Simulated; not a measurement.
## Structures of ZnPbO3: which is lowest?

Plane-wave DFT with scalar-relativistic PAW potentials, cutoff 500 eV, Γ-centred meshes chosen by cell and gap, Gaussian smearing with energies taken to zero width. Every cell was relaxed (cell and atoms) in a run of its own, within the symmetry of its start. Functional: r2SCAN.

Relaxed structures (starts from databases or built by putting these elements on another compound's sites):
A. Amm2, 5 atoms in the computed cell, a = 3.336 Å, b = 4.217 Å, c = 10.254 Å; sites (symmetry × multiplicity) Zn mm2 × 2, Pb mm2 × 2, O mm2 × 2 + mm2 × 2 + mm2 × 2; start: built
B. Pm-3m, 5 atoms in the computed cell, a = 3.884 Å; sites (symmetry × multiplicity) Zn m-3m × 1, Pb m-3m × 1, O 4/mm.m × 3; start: built

**Question.** Rank them by energy. Could pressure change the order?

**Answer.**
| structure | group | E − E(lowest) (meV/atom) | V (Å³/atom) | gap on mesh (eV) |
| --- | --- | --- | --- | --- |
| A | Amm2 | 0.0 | 14.43 | 0.00 |
| B | Pm-3m | 453 | 11.72 | 0.00 |

A is lowest, 453 meV/atom under B. B is denser by 2.71 Å³/atom, so pressure favours it: ΔE/ΔV, with ΔE in eV and 1 eV/Å³ = 160.2 GPa, gives about 27 GPa for equal enthalpy if both cells were rigid; at such pressures compression changes ΔV much, so this is a scale only. Other structures may lie lower than all of these, and vibrations aren't counted.

Spin-orbit coupling is left out, which matters for the bands of heavy elements. For Tl, Pb and Bi spin-orbit coupling shifts energies too.

Symmetry holds off the tilts and polar distortions that many cubic perovskites undergo.

Run times: of two timed runs behind this (r2SCAN cell relaxation; inputs of 5 atoms), the shorter took 39 s of wall time and the longer 3.9 min, on one thread of Intel Xeon 6975P-C (Granite Rapids). Launch command: `dft run input.yaml --threads 1 --pin off --max-ram 2560MiB --backend cpu --events-out ev --progress --plain --runs-dir out`. The hosts were shared with other jobs. The program was a development build.
